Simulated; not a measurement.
The system is GaF.

```xyz
2
Lattice="0.0000 2.5770 2.5770 2.5770 0.0000 2.5770 2.5770 2.5770 0.0000" Properties=species:S:1:pos:R:3 pbc="T T T"
Ga    1.2885    1.2885    1.2885
F     0.0000    0.0000    0.0000
```

The cell was built by a generator and needn't be a form met in nature.

```yaml
Program: an electronic-structure code
Task: relaxation of cell and atoms
Functional: revPBE
Potentials_or_basis: built-in PAW
Cutoff: "420 eV (not typed: the program's choice for these potentials)"
k_mesh: 9 × 9 × 9
Occupations: fermi-dirac, width 0.05 eV
Spin: no spin polarisation
```

At the start: volume 17.11 Å³/atom.

Problem. Where does the relaxation end?

Solution. It ends after 11 steps and the volume is 24.43 Å³/atom (+42.7 %); space group F-43m (No. 216, to 0.05 Å).

Step by step:
```csv
step,energy change (eV),largest force (eV/Å),volume (Å³)
1,0.0000,0.0000,34.23
2,-0.3528,0.0000,39.48
3,-0.4314,0.0000,43.62
4,-0.4313,0.0000,43.98
5,-0.5179,0.0000,43.98
6,-0.5434,0.0000,46.29
7,-0.5462,0.0000,48.35
8,-0.5453,0.0000,48.62
9,-0.5590,0.0000,48.62
10,-0.5588,0.0000,48.85
11,-0.5591,0.0000,48.85
```

Final structure:
```yaml
crystal:
  lattice:
    - [0.00000, 2.90152, 2.90152]
    - [2.90152, 0.00000, 2.90152]
    - [2.90152, 2.90152, 0.00000]
  atoms:
    - { symbol: Ga, position: [0.25000, 0.25000, 0.25000] }
    - { symbol: F, position: [0.00000, 0.00000, 0.00000] }
```

Caveat: the volume moved by over 15 %; the plane-wave basis is chosen anew once the cell has moved, so the energies of steps on either side of that aren't comparable; the PAW data sets come from PBE, with cores solved anew for the run's functional, which leaves a small shift of forces and pressure.

A run of the revPBE cell relaxation behind this (2 atoms in its input) took 12 s (wall time) on 2 threads of Arm Neoverse V2, with a peak memory of 0.33 GiB. Command: `dft run input.yaml --threads 2 --pin off --max-ram 5632MiB --backend cpu --events-out ev --progress --plain --runs-dir out`. The host was shared, so the time is rough. The program was a development build.
